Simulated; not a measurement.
LaSb, relaxed from a wurtzite start to space group P6_3/mmc (read at 0.02 Å)

Computed with an electronic-structure code (plane waves, PAW, 420 eV cutoff): PBE, scalar-relativistic, no spin polarisation, Γ-centred 8×8×4 mesh, 0.05 eV Gaussian smearing; PAW files: the program's generated set soft_2.

```
La Sb
1.0
     5.56193    0.00000    0.00000
    -2.78097    4.81678    0.00000
     0.00000    0.00000    6.48614
La Sb
2 2
Direct
  0.66667 0.33333 0.06260
  0.33333 0.66667 0.56260
  0.66667 0.33333 0.56260
  0.33333 0.66667 0.06260
```

The start was a prototype's sites filled with these elements. The Crystallography Open Database lists the compound in space group Fm-3m (rock salt), so this is a trial structure.

Cell and atoms are those of this level's equilibrium.

* Space group: P6_3/mmc (No. 194)
* Volume: 43.44 Å³/atom
* f electrons (orthogonalised atomic orbitals): La 0.17
* Formation energy from the elements (0 K, uncorrected): -1.03 eV/atom
* Bulk modulus (Birch–Murnaghan): 39 GPa
* Pressure derivative B0′: 4.2

Q: Estimate the band gap at this level of theory (PBE).

A: zero (semimetal).

Q: Estimate the Bader charges at this level of theory (PBE).

A: La 1.52; Sb -1.52 e.

Formal charges La³⁺, Sb³⁻ balance and leave closed shells on every ion, yet the run finds no gap: the anions' valence bands overlap the cations' empty bands. Semilocal functionals make gaps too small, by up to about 1 eV in such compounds, so the real crystal may have a narrow gap or be a semimetal.

Bader charges against formal ones: La +1.52 (+3), Sb −1.52 (−3). The cations give up 51 % of the formal charge; Bader charges stay under formal ones because the anions' density reaches into the cations' basins, the more so the higher the formal charge and the softer the anion.

Scalar-relativistic only: spin–orbit splittings of the heavy atoms' levels are missing.

Wall time of the runs with 4 atoms in the input, where recorded: PBE fixed-volume relaxation (7 runs), 12 to 21 s each; PBE single point, 40 s. They ran on 2 threads of Arm Neoverse V2. Launch command: `dft run input.yaml --threads 2 --pin off --max-ram 2662MiB --backend cpu --events-out ev --progress --plain --runs-dir out`. This isn't a like-for-like benchmark. The hosts were shared with other jobs. The program was a development build.
